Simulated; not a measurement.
In2Ge2O3 (I2_13) at 2 levels of theory

One geometry, relaxed with PBE; plane waves with PAW potentials, scalar-relativistic. No spin polarisation. Gaps are the least over mesh and band path; pressure is positive in compression.

```
In Ge O
1.0
    -4.33501    4.33501    4.33501
     4.33501   -4.33501    4.33501
     4.33501    4.33501   -4.33501
In Ge O
4 4 6
Direct
  0.00000 0.53835 0.50000
  0.50000 0.00000 0.53835
  0.96165 0.96165 0.96165
  0.53835 0.50000 0.00000
  0.37380 0.37380 0.37380
  0.12620 0.50000 0.00000
  0.00000 0.12620 0.50000
  0.50000 0.00000 0.12620
  0.08180 0.25000 0.33180
  0.25000 0.33180 0.08180
  0.33180 0.08180 0.25000
  0.16820 0.41820 0.75000
  0.41820 0.75000 0.16820
  0.75000 0.16820 0.41820
```

| level | cutoff (eV) | k mesh | gap (eV) | pressure (GPa) |
| --- | --- | --- | --- | --- |
| PBE | 420 | 6×6×6 | 1.03 | 0.0 |

What comes out on the same cell with r2SCAN?

| level | cutoff (eV) | k mesh | gap (eV) | pressure (GPa) |
| --- | --- | --- | --- | --- |
| r2SCAN | 500 | 6×6×6 | 1.20 | -2.8 |

The structure comes from a proposed guess; another structure or a mixture of phases may lie lower.

Wall times with 14 atoms in the input, where recorded: PBE cell relaxation (2 runs), 25 to 66 s each; PBE single point, 2 min; r2SCAN single point, 3 min. They ran on one thread of AMD EPYC 9R45 (Zen 5). The times give a sense of scale, and aren't a controlled comparison. The hosts were shared, so the times are rough. The program was a development build.
